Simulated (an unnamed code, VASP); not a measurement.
# Fe: VASP beside the unnamed code

```
Fe
1.0
     0.00000    1.79391    1.79391
     1.79391    0.00000    1.79391
     1.79391    1.79391    0.00000
Fe
1
Cartesian
  0.0000 0.0000 0.0000
```

Alike in both runs: task single point; functional BLYP; k mesh 17 × 17 × 17; occupations fermi-dirac, width 0.1 eV; no spin polarisation.

|  | VASP | unnamed code |
| --- | --- | --- |
| version | VASP 6.6.1 | unnamed code |
| potentials or method | VASP PAW PBE potentials, release 64 (Fe) | plane waves (420 eV) with PAW, scalar-relativistic |
| plane-wave cutoff (eV) | 520 | 420 |
| valence electrons in the cell | 8 | 16 |

VASP gave:

- pressure (GPa): -15.8

Question: Estimate the unnamed code's values.

Answer: Pressure (GPa): -16.1.

The functional is the same, so the differences come from potentials, cutoffs and numerics. The two sets of potentials don't hold the same shells in valence.

Caveats: so large a pressure means that the cell lies far from this level's equilibrium, or that cutoff or potentials fall short (VASP); the potentials were made for another functional, which shifts forces and pressure (VASP); the run has no spin polarisation. Spin polarisation is off, so any magnetic state and its effect on volume and gap are missing.
